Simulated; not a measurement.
# B on Li(100): change of the work function, part 2 of 5

Wanted: Δφ(θ) for B/Li(100), starting from the bridge site.

Plane-wave DFT, PBE-D3(BJ), built-in PAW.

So far, work function, upper face (eV): step 2 (the clean slab) 2.94.

### Step 3. Adsorbate added, k-mesh 3×3×1, coverage 0.111 ML

System of this step: Li45B (B/Li(100)). The cell holds 46 atoms: 45 Li and 1 B. Cell: a = 10.470 Å, b = 10.470 Å, c = 25.713 Å, α = 90.0°, β = 90.0°, γ = 90.0°. Vacuum lies along c.

The clean slab as it ended is repeated in the plane and the adsorbate is set on one face; the cell's size fixes the coverage, and the k-mesh shrinks with it to keep the sampling density about even. Adsorbate and upper layers relax, since the dipole depends on the height.

File input.yaml:

```yaml
crystal:
  lattice:
    - [10.47, 0.0, 0.0]
    - [0.0, 10.47, 0.0]
    - [0.0, 0.0, 25.7132200435]
  atoms:
    - { symbol: Li, position: [0.0, 0.0, 0.3500145056] }
    - { symbol: Li, position: [0.1666666667, 0.1666666667, 0.4178784291] }
    - { symbol: Li, position: [0.0, 0.0, 0.477622653] }
    - { symbol: Li, position: [0.1666666667, 0.1666666667, 0.537550576] }
    - { symbol: Li, position: [0.0, 0.0, 0.6031652241] }
    - { symbol: Li, position: [0.0, 0.3333333333, 0.3500145056] }
    - { symbol: Li, position: [0.1666666667, 0.5, 0.4178784291] }
    - { symbol: Li, position: [0.0, 0.3333333333, 0.477622653] }
    - { symbol: Li, position: [0.1666666667, 0.5, 0.537550576] }
    - { symbol: Li, position: [0.0, 0.3333333333, 0.6031652241] }
    - { symbol: Li, position: [0.0, 0.6666666667, 0.3500145056] }
    - { symbol: Li, position: [0.1666666667, 0.8333333333, 0.4178784291] }
    - { symbol: Li, position: [0.0, 0.6666666667, 0.477622653] }
    - { symbol: Li, position: [0.1666666667, 0.8333333333, 0.537550576] }
    - { symbol: Li, position: [0.0, 0.6666666667, 0.6031652241] }
    - { symbol: Li, position: [0.3333333333, 0.0, 0.3500145056] }
    - { symbol: Li, position: [0.5, 0.1666666667, 0.4178784291] }
    - { symbol: Li, position: [0.3333333333, 0.0, 0.477622653] }
    - { symbol: Li, position: [0.5, 0.1666666667, 0.537550576] }
    - { symbol: Li, position: [0.3333333333, 0.0, 0.6031652241] }
    - { symbol: Li, position: [0.3333333333, 0.3333333333, 0.3500145056] }
    - { symbol: Li, position: [0.5, 0.5, 0.4178784291] }
    - { symbol: Li, position: [0.3333333333, 0.3333333333, 0.477622653] }
    - { symbol: Li, position: [0.5, 0.5, 0.537550576] }
    - { symbol: Li, position: [0.3333333333, 0.3333333333, 0.6031652241] }
    - { symbol: Li, position: [0.3333333333, 0.6666666667, 0.3500145056] }
    - { symbol: Li, position: [0.5, 0.8333333333, 0.4178784291] }
    - { symbol: Li, position: [0.3333333333, 0.6666666667, 0.477622653] }
    - { symbol: Li, position: [0.5, 0.8333333333, 0.537550576] }
    - { symbol: Li, position: [0.3333333333, 0.6666666667, 0.6031652241] }
    - { symbol: Li, position: [0.6666666667, 0.0, 0.3500145056] }
    - { symbol: Li, position: [0.8333333333, 0.1666666667, 0.4178784291] }
    - { symbol: Li, position: [0.6666666667, 0.0, 0.477622653] }
    - { symbol: Li, position: [0.8333333333, 0.1666666667, 0.537550576] }
    - { symbol: Li, position: [0.6666666667, 0.0, 0.6031652241] }
    - { symbol: Li, position: [0.6666666667, 0.3333333333, 0.3500145056] }
    - { symbol: Li, position: [0.8333333333, 0.5, 0.4178784291] }
    - { symbol: Li, position: [0.6666666667, 0.3333333333, 0.477622653] }
    - { symbol: Li, position: [0.8333333333, 0.5, 0.537550576] }
    - { symbol: Li, position: [0.6666666667, 0.3333333333, 0.6031652241] }
    - { symbol: Li, position: [0.6666666667, 0.6666666667, 0.3500145056] }
    - { symbol: Li, position: [0.8333333333, 0.8333333333, 0.4178784291] }
    - { symbol: Li, position: [0.6666666667, 0.6666666667, 0.477622653] }
    - { symbol: Li, position: [0.8333333333, 0.8333333333, 0.537550576] }
    - { symbol: Li, position: [0.6666666667, 0.6666666667, 0.6031652241] }
    - { symbol: B, position: [0.1666666667, 0.0, 0.6499854944] }
kpoints:
  mp_grid: { grid: [3, 3, 1] }
hamiltonian:
  xc: pbe
  dispersion: d3bj
scf:
  occupations: { method: fermi_dirac, width: 0.1 }
  convergence: { dr2_threshold: 1.0e-08 }
efield:
  axis: 3
  dipole_correction: true
  ramp_position: 0.97
  ramp_width: 0.06
relax:
  f_tol: 0.02
  max_steps: 60
  constraints:
    - { sites: [0, 1, 5, 6, 10, 11, 15, 16, 20, 21, 25, 26, 30, 31, 35, 36, 40, 41] }
output:
  bader: true
  write_potential: true
  write_density: true
  volumetric_format: npy
```

On the command line:

```sh
> dft run input.yaml --threads 4 --pin off --max-ram 6144MiB --backend cpu --events-out ev --progress --plain --runs-dir out
```

Numbers of over 12 decimals in the logs are rounded to 6 here.

What it wrote:

```text
[...]
Crystal: 46 atoms, lattice volume = 2818.706 Å³
Basis set: ecut = 420 eV, 55145 PW (Γ), exchange–correlation on 144×144×360 points (8 copies of the dense FFT grid, shifted against one another)
Bands: 115, of which v1, the nominal top of the filled ones, is band 69 counted from 1 (68 counted from 0)
Symmetry: 4 space group operations
[...]
k-points: 4 of 9
[...]
SCF iter   1: F=—  HF=-9362.583017 eV  |F-HF|=—  |Δ(HF+E_count)|=         —  Δρ=2.54e-3  dr2=1.61e0  ethr=1.77e-3  p=-0.276 e·Å  D=-1.77e-2 V/Å  ΔV_dip=0.46 eV  dr2_dipole=1.89e-1  V_vac-E_F(+/−)=3.37/2.91 eV  ⟨swp⟩=16.2  Hψ=2828  notcnv=0  defer=21
[...]
SCF iter   9: F=-9362.534393 eV  HF=-9362.534393 eV  |F-HF|=7.00e-9  |Δ(HF+E_count)|=   1.48e-7  Δρ=2.17e-7  dr2=2.80e-9  ethr=7.25e-12  p=-0.293 e·Å  D=-1.88e-2 V/Å  ΔV_dip=0.48 eV  dr2_dipole=8.56e-11  V_vac-E_F(+/−)=3.45/2.96 eV  ⟨swp⟩=9.5  Hψ=2016  notcnv=0
SCF 1 converged in 9 iterations: F = -9362.534393 eV  dr2 = 2.80e-9
[...]
relax step   1: F+E_penalty+E_count = -9362.53439291 eV  Δ(F+E_penalty+E_count) = +0.000e0 eV  max|allowed force component| = 4.400e-1 eV/Å  Δτ_max = 0.0000 Å  (9 SCF iters, accepted)
[...]
SCF iter   9: F=-9362.806566 eV  HF=-9362.806566 eV  |F-HF|=2.38e-9  |Δ(HF+E_count)|=   3.83e-8  Δρ=1.72e-7  dr2=2.74e-9  ethr=7.25e-12  p=-0.250 e·Å  D=-1.60e-2 V/Å  ΔV_dip=0.41 eV  dr2_dipole=1.33e-10  V_vac-E_F(+/−)=3.38/2.97 eV  ⟨swp⟩=8.8  Hψ=1903  notcnv=0
SCF 2 converged in 9 iterations: F = -9362.806566 eV  dr2 = 2.74e-9
[...]
relax step   2: F+E_penalty+E_count = -9362.80656554 eV  Δ(F+E_penalty+E_count) = -2.722e-1 eV  max|allowed force component| = 6.158e-1 eV/Å  Δτ_max = 0.1993 Å  (9 SCF iters, accepted)
SCF iter   1: F=—  HF=-9363.077025 eV  |F-HF|=—  |Δ(HF+E_count)|=         —  Δρ=1.08e-3  dr2=1.70e-1  ethr=1.57e-3  p=-0.250 e·Å  D=-1.60e-2 V/Å  ΔV_dip=0.41 eV  dr2_dipole=2.35e-2  V_vac-E_F(+/−)=3.38/2.97 eV  ⟨swp⟩=4.2  Hψ=1185  notcnv=0  defer=15
[...]
SCF iter   9: F=-9363.063542 eV  HF=-9363.063542 eV  |F-HF|=5.50e-9  |Δ(HF+E_count)|=   3.91e-8  Δρ=1.64e-7  dr2=2.24e-9  ethr=7.25e-12  p=-0.207 e·Å  D=-1.33e-2 V/Å  ΔV_dip=0.34 eV  dr2_dipole=7.87e-11  V_vac-E_F(+/−)=3.32/2.98 eV  ⟨swp⟩=8.5  Hψ=2035  notcnv=0
SCF 3 converged in 9 iterations: F = -9363.063542 eV  dr2 = 2.24e-9
relax step   3: F+E_penalty+E_count = -9363.06354189 eV  Δ(F+E_penalty+E_count) = -2.570e-1 eV  max|allowed force component| = 8.296e-1 eV/Å  Δτ_max = 0.1961 Å  (9 SCF iters, accepted)
[... from here on, the SCF cycles and remarks between the steps are left out ...]
relax step   4: F+E_penalty+E_count = -9363.29398391 eV  Δ(F+E_penalty+E_count) = -2.304e-1 eV  max|allowed force component| = 1.006e0 eV/Å  Δτ_max = 0.1905 Å  (9 SCF iters, accepted)
relax step   5: F+E_penalty+E_count = -9363.53580061 eV  Δ(F+E_penalty+E_count) = -2.418e-1 eV  max|allowed force component| = 9.153e-1 eV/Å  Δτ_max = 0.1947 Å  (9 SCF iters, accepted)
relax step   6: F+E_penalty+E_count = -9363.71329876 eV  Δ(F+E_penalty+E_count) = -1.775e-1 eV  max|allowed force component| = 5.599e-1 eV/Å  Δτ_max = 0.1949 Å  (9 SCF iters, accepted)
relax step   7: F+E_penalty+E_count = -9363.82847869 eV  Δ(F+E_penalty+E_count) = -1.152e-1 eV  max|allowed force component| = 3.024e-1 eV/Å  Δτ_max = 0.1947 Å  (8 SCF iters, accepted)
relax step   8: F+E_penalty+E_count = -9363.92909115 eV  Δ(F+E_penalty+E_count) = -1.006e-1 eV  max|allowed force component| = 2.334e-1 eV/Å  Δτ_max = 0.1964 Å  (8 SCF iters, accepted)
relax step   9: F+E_penalty+E_count = -9364.03111385 eV  Δ(F+E_penalty+E_count) = -1.020e-1 eV  max|allowed force component| = 2.742e-1 eV/Å  Δτ_max = 0.1950 Å  (8 SCF iters, accepted)
relax step  10: F+E_penalty+E_count = -9364.14676652 eV  Δ(F+E_penalty+E_count) = -1.157e-1 eV  max|allowed force component| = 3.203e-1 eV/Å  Δτ_max = 0.1951 Å  (8 SCF iters, accepted)
relax step  11: F+E_penalty+E_count = -9364.28087488 eV  Δ(F+E_penalty+E_count) = -1.341e-1 eV  max|allowed force component| = 3.387e-1 eV/Å  Δτ_max = 0.1951 Å  (8 SCF iters, accepted)
relax step  12: F+E_penalty+E_count = -9364.41557862 eV  Δ(F+E_penalty+E_count) = -1.347e-1 eV  max|allowed force component| = 2.677e-1 eV/Å  Δτ_max = 0.1957 Å  (8 SCF iters, accepted)
relax step  13: F+E_penalty+E_count = -9364.53458339 eV  Δ(F+E_penalty+E_count) = -1.190e-1 eV  max|allowed force component| = 1.720e-1 eV/Å  Δτ_max = 0.1952 Å  (9 SCF iters, accepted)
relax step  14: F+E_penalty+E_count = -9364.63906672 eV  Δ(F+E_penalty+E_count) = -1.045e-1 eV  max|allowed force component| = 1.072e-1 eV/Å  Δτ_max = 0.1951 Å  (8 SCF iters, accepted)
relax step  15: F+E_penalty+E_count = -9364.74248866 eV  Δ(F+E_penalty+E_count) = -1.034e-1 eV  max|allowed force component| = 1.266e-1 eV/Å  Δτ_max = 0.1953 Å  (8 SCF iters, accepted)
relax step  16: F+E_penalty+E_count = -9364.81040941 eV  Δ(F+E_penalty+E_count) = -6.792e-2 eV  max|allowed force component| = 8.902e-2 eV/Å  Δτ_max = 0.1951 Å  (8 SCF iters, accepted)
relax step  17: F+E_penalty+E_count = -9364.85659561 eV  Δ(F+E_penalty+E_count) = -4.619e-2 eV  max|allowed force component| = 4.485e-2 eV/Å  Δτ_max = 0.2000 Å  (9 SCF iters, accepted)
relax step  18: F+E_penalty+E_count = -9364.88121284 eV  Δ(F+E_penalty+E_count) = -2.462e-2 eV  max|allowed force component| = 5.448e-2 eV/Å  Δτ_max = 0.1972 Å  (8 SCF iters, accepted)
relax step  19: F+E_penalty+E_count = -9364.88572670 eV  Δ(F+E_penalty+E_count) = -4.514e-3 eV  max|allowed force component| = 5.330e-2 eV/Å  Δτ_max = 0.1950 Å  (8 SCF iters, accepted)
SCF iter   1: F=—  HF=-9364.894416 eV  |F-HF|=—  |Δ(HF+E_count)|=         —  Δρ=4.82e-4  dr2=4.24e-2  ethr=3.09e-4  p=-0.017 e·Å  D=-1.10e-3 V/Å  ΔV_dip=0.03 eV  dr2_dipole=2.13e-4  V_vac-E_F(+/−)=2.93/2.90 eV  ⟨swp⟩=4.2  Hψ=871  notcnv=0  defer=16
[...]
SCF iter   7: F=-9364.890321 eV  HF=-9364.890321 eV  |F-HF|=4.03e-9  |Δ(HF+E_count)|=   4.93e-8  Δρ=1.68e-7  dr2=2.00e-9  ethr=7.25e-12  p=-0.014 e·Å  D=-9.22e-4 V/Å  ΔV_dip=0.02 eV  dr2_dipole=2.25e-10  V_vac-E_F(+/−)=2.93/2.91 eV  ⟨swp⟩=8.5  Hψ=2071  notcnv=0
SCF 20 converged in 7 iterations: F = -9364.890321 eV  dr2 = 2.00e-9
relax step  20: F+E_penalty+E_count = -9364.89032149 eV  Δ(F+E_penalty+E_count) = -4.595e-3 eV  max|allowed force component| = 9.077e-3 eV/Å  Δτ_max = 0.0297 Å  (7 SCF iters, accepted)
NSCF: frozen V_eff on 4 k-points
[...]
SCF converged after 7 iterations
[...]
atom  21  Li     0.00412105    -0.00014502     0.05214967
  atom  22  Li     0.04558460     0.00000000    -0.11461616
  atom  23  Li     0.00048917    -0.00129188    -0.00058084
  atom  24  Li    -0.00120711     0.00000000     0.00203518
  atom  25  Li     0.00201878     0.00208282     0.00063679
  atom  26  Li     0.00412105     0.00014502     0.05214967
  atom  27  Li     0.11424684    -0.05165369    -0.13969057
  atom  28  Li     0.00048917     0.00129188    -0.00058084
  atom  29  Li     0.00364898    -0.00062128    -0.00167712
  atom  30  Li     0.00201878    -0.00208282     0.00063679
  atom  31  Li     0.00000000     0.00000000     0.06877553
  atom  32  Li    -0.11424684     0.05165369    -0.13969057
  atom  33  Li     0.00000000     0.00000000     0.00081683
  atom  34  Li    -0.00364898     0.00062128    -0.00167712
  atom  35  Li     0.00000000     0.00000000     0.00049775
  atom  36  Li     0.00000000     0.01763545     0.04663169
  atom  37  Li    -0.04558460     0.00000000    -0.11461616
  atom  38  Li    -0.00000000    -0.00053498     0.00033522
  atom  39  Li     0.00120711     0.00000000     0.00203518
  atom  40  Li    -0.00000000    -0.00131210     0.00105798
  atom  41  Li     0.00000000    -0.01763545     0.04663169
  atom  42  Li    -0.11424684    -0.05165369    -0.13969057
  atom  43  Li     0.00000000     0.00053498     0.00033522
  atom  44  Li    -0.00364898    -0.00062128    -0.00167712
  atom  45  Li     0.00000000     0.00131210     0.00105798
  atom  46  B     -0.00000000     0.00000000    -0.00907673
  max |Σ_I F_I| component: 4.22e-5 eV/Å
--- Band table (eV) ---
  k-point 0: bands = [... 65 lower, -1.8520, -1.7801, -1.7463, -1.5356, -1.5119, -1.4441, -1.2927, -1.0241, ... 42 higher]
  k-point 1: bands = [... 65 lower, -1.6849, -1.6769, -1.5699, -1.5189, -1.3665, -1.3162, -1.2984, -1.2852, ... 42 higher]
  k-point 2: bands = [... 65 lower, -1.8192, -1.6752, -1.5228, -1.5201, -1.4412, -1.2999, -1.2978, -1.2853, ... 42 higher]
  k-point 3: bands = [... 65 lower, -1.8621, -1.8311, -1.7735, -1.7284, -1.6530, -1.4092, -1.2575, -1.2482, ... 42 higher]
--- Relaxed structure (20 steps of the walk, 20 accepted, 0 SCFs on fresh bases) ---
  F+E_penalty+E_count = -9364.89032149 eV   max|allowed force component| = 9.077e-3 eV/Å
  atoms:
    - { symbol: Li, position: [1.666665959832375e-11, 0.0, 0.350015] }
    - { symbol: Li, position: [0.166667, 0.166667, 0.4178784291] }
    - { symbol: Li, position: [-0.00920614, 0.0, 0.470792] }
    - { symbol: Li, position: [0.166667, 0.199757, 0.533058] }
    - { symbol: Li, position: [0.023171, 0.0, 0.581232] }
    - { symbol: Li, position: [1.666665959832375e-11, 0.333333, 0.350015] }
    - { symbol: Li, position: [0.166667, 0.500000, 0.4178784291] }
    - { symbol: Li, position: [-0.00447395, 0.338280, 0.475408] }
    - { symbol: Li, position: [0.166667, 0.500000, 0.537071] }
    - { symbol: Li, position: [-0.00474532, 0.341038, 0.603798] }
    - { symbol: Li, position: [1.666665959832375e-11, 0.6666666667, 0.350015] }
    - { symbol: Li, position: [0.166667, 0.833333, 0.4178784291] }
    - { symbol: Li, position: [-0.00447395, 0.661720, 0.475408] }
    - { symbol: Li, position: [0.166667, 0.800243, 0.533058] }
    - { symbol: Li, position: [-0.00474532, 0.658962, 0.603798] }
    - { symbol: Li, position: [0.333333, 0.0, 0.350015] }
    - { symbol: Li, position: [0.500000, 0.166667, 0.4178784291] }
    - { symbol: Li, position: [0.342539, 0.0, 0.470792] }
    - { symbol: Li, position: [0.498715, 0.171242, 0.535143] }
    - { symbol: Li, position: [0.310162, 0.0, 0.581232] }
    - { symbol: Li, position: [0.333333, 0.333333, 0.350015] }
    - { symbol: Li, position: [0.500000, 0.500000, 0.4178784291] }
    - { symbol: Li, position: [0.337807, 0.338280, 0.475408] }
    - { symbol: Li, position: [0.500954, 0.500000, 0.536400] }
    - { symbol: Li, position: [0.338079, 0.341038, 0.603798] }
    - { symbol: Li, position: [0.333333, 0.6666666667, 0.350015] }
    - { symbol: Li, position: [0.500000, 0.833333, 0.4178784291] }
    - { symbol: Li, position: [0.337807, 0.661720, 0.475408] }
    - { symbol: Li, position: [0.498715, 0.828758, 0.535143] }
    - { symbol: Li, position: [0.338079, 0.658962, 0.603798] }
    - { symbol: Li, position: [0.666667, 0.0, 0.350015] }
    - { symbol: Li, position: [0.833333, 0.166667, 0.4178784291] }
    - { symbol: Li, position: [0.666667, 0.0, 0.477861] }
    - { symbol: Li, position: [0.834619, 0.171242, 0.535143] }
    - { symbol: Li, position: [0.666667, 0.0, 0.600317] }
    - { symbol: Li, position: [0.666667, 0.333333, 0.350015] }
    - { symbol: Li, position: [0.833333, 0.500000, 0.4178784291] }
    - { symbol: Li, position: [0.666667, 0.335638, 0.476147] }
    - { symbol: Li, position: [0.832379, 0.500000, 0.536400] }
    - { symbol: Li, position: [0.666667, 0.336129, 0.600870] }
    - { symbol: Li, position: [0.666667, 0.6666666667, 0.350015] }
    - { symbol: Li, position: [0.833333, 0.833333, 0.4178784291] }
    - { symbol: Li, position: [0.666667, 0.664362, 0.476147] }
    - { symbol: Li, position: [0.834619, 0.828758, 0.535143] }
    - { symbol: Li, position: [0.666667, 0.663871, 0.600870] }
    - { symbol: B, position: [0.166667, 0.0, 0.513403] }
--- Bader charges: 46 sites ---
  site symbol  charge [e]  shift [e] shared [e]
     0     Li      0.7665     0.0041    -0.0294
     1     Li      0.7869     0.0002     0.3739
     2     Li      0.7922     0.0002     0.3428
     3     Li      0.7818     0.0003     0.4252
     4     Li      0.7969     0.0002     0.7343
     5     Li      0.7714     0.0032     0.0086
     6     Li      0.7806     0.0003     0.0214
     7     Li      0.7864     0.0003     0.0447
     8     Li      0.7841     0.0001     0.0148
     9     Li      0.7629     0.0019    -0.0703
    10     Li      0.7714     0.0032     0.0086
    11     Li      0.7869     0.0002     0.3739
    12     Li      0.7864     0.0003     0.0447
    13     Li      0.7818     0.0003     0.4252
    14     Li      0.7629     0.0019    -0.0703
    15     Li      0.7665     0.0041    -0.0294
    16     Li      0.7763     0.0004    -0.0028
    17     Li      0.7922     0.0002     0.3428
    18     Li      0.7663     0.0004     0.1000
    19     Li      0.7969     0.0002     0.7343
    20     Li      0.7714     0.0032     0.0086
    21     Li      0.7766     0.0003    -0.0106
    22     Li      0.7864     0.0003     0.0447
    23     Li      0.7785     0.0003     0.0056
    24     Li      0.7629     0.0019    -0.0703
    25     Li      0.7714     0.0032     0.0086
    26     Li      0.7763     0.0004    -0.0028
    27     Li      0.7864     0.0003     0.0447
    28     Li      0.7663     0.0004     0.1000
    29     Li      0.7629     0.0019    -0.0703
    30     Li      0.7628     0.0027     0.0230
    31     Li      0.7763     0.0004    -0.0028
    32     Li      0.7912     0.0002     0.0078
    33     Li      0.7663     0.0004     0.1000
    34     Li      0.7684     0.0071    -0.0015
    35     Li      0.7667     0.0033    -0.0045
    36     Li      0.7766     0.0003    -0.0106
    37     Li      0.7896     0.0002     0.0156
    38     Li      0.7785     0.0003     0.0056
    39     Li      0.7734     0.0025     0.0092
    40     Li      0.7667     0.0033    -0.0045
    41     Li      0.7763     0.0004    -0.0028
    42     Li      0.7896     0.0002     0.0156
    43     Li      0.7663     0.0004     0.1000
    44     Li      0.7734     0.0025     0.0092
    45      B     -4.1103     0.0021    -4.1103
  maxima off the nuclei: 34, with 30.8482 electrons
  on the straight line to a nucleus their density falls by 6.4e-3 to 6.7e-2 of itself; PAW files or a low cutoff
  can make one that falls by little (a run on other files and one at a higher cutoff tell): if they did, read the shared
  charge, to which what the maxima have on the atom's side is counted
  estimated error of the sums over rays = 7.4e-4 e
[key lines of the parts left out:]
Free energy (F): -9364.890321 eV
Fermi energy:    -1.537972 eV
Dipole field:    D = -0.000917 V/Å  (p = -0.014278 e·Å, saw-weighted, corrected)
Work function:   Φ+ = 2.9344 eV   Φ− = 2.9109 eV
```

The job ended after 36 min (4 threads of Arm Neoverse N1, shared host; peak memory 5.5 GiB; 2 h of CPU time).

The steps of the relaxation:

```tsv
step	energy less that of the first step (eV)	largest force component (eV/Å)
1	0.0000	0.4400
2	-0.2722	0.6158
3	-0.5291	0.8296
4	-0.7596	1.0057
5	-1.0014	0.9153
6	-1.1789	0.5599
7	-1.2941	0.3024
8	-1.3947	0.2334
9	-1.4967	0.2742
10	-1.6124	0.3203
11	-1.7465	0.3387
12	-1.8812	0.2677
13	-2.0002	0.1720
14	-2.1047	0.1072
15	-2.2081	0.1266
16	-2.2760	0.0890
17	-2.3222	0.0448
18	-2.3468	0.0545
19	-2.3513	0.0533
20	-2.3559	0.0091
```

The run keeps the 4 symmetry operations that it works with, so distortions that break them were not tested.

The atoms that moved most (Å):

```tsv
atom	dx	dy	dz	length
B46	0.000	0.000	-3.512	3.512
Li20	-0.243	0.000	-0.564	0.614
Li5	0.243	0.000	-0.564	0.614
Li14	0.000	-0.346	-0.116	0.365
Li4	0.000	0.346	-0.116	0.365
Li3	-0.096	0.000	-0.176	0.200
Li18	0.096	0.000	-0.176	0.200
Li15	-0.050	-0.081	0.016	0.096
```

Numbers from this step:

```
energy at zero smearing        : -9364.5305 eV
work function, upper face      : 2.934 eV
work function, lower face      : 2.911 eV
dipole along the normal        : -0.01428 e·Å
step between the vacuum levels : 0.02357 eV
```

Running mean over 1.745 Å of the planar mean; the ramp of the sawtooth is left out. Table of electron's electrostatic potential energy less the Fermi level by z:

z (Å), electron's electrostatic potential energy less the Fermi level (eV) and a bar from the least value:
```
        3       2.91 ##############################
        4       2.91 ##############################
        5       2.90 ##############################
        6       2.85 #############################
        7       2.55 ###########################
        8       0.99 ################
        9      -0.77 ####
       10      -0.68 #####
       11      -0.98 ##
       12      -1.00 ##
       13      -1.33 
       14      -1.05 ##
       15      -0.87 ###
       16       0.07 ##########
       17       2.23 #########################
       18       2.81 #############################
       19       2.92 ##############################
       20       2.93 ##############################
       21       2.93 ##############################
       22       2.93 ##############################
```

The relaxation took 20 steps and lowered the energy by 2.4 eV; the largest force on the free atoms ends at 0.0091 eV/Å.

The covered face has 2.93 eV, -0.01 eV against the clean one; the bare back face has moved by -0.02 eV, a measure of how thin the slab is. The added atoms end 2.3 Å under the highest substrate atom on average, so this is no overlayer any more.

(Continued in part 3 of 5.)

[Logs are printed without paths, hosts, clocks, repeated set-up lines and the standing remarks that a program may print on its own settings, such as how far it seeks lower states.]

[Hosts, paths, dates, database ids (printed as entryN), source tags and the programs' standing remarks are cut or masked in the printed files.]

[Maps of the electrostatic potential energy from the program leave out the sawtooth potential of an applied field or a dipole correction, so their vacuum need not be flat; planar profiles and work functions include it.]
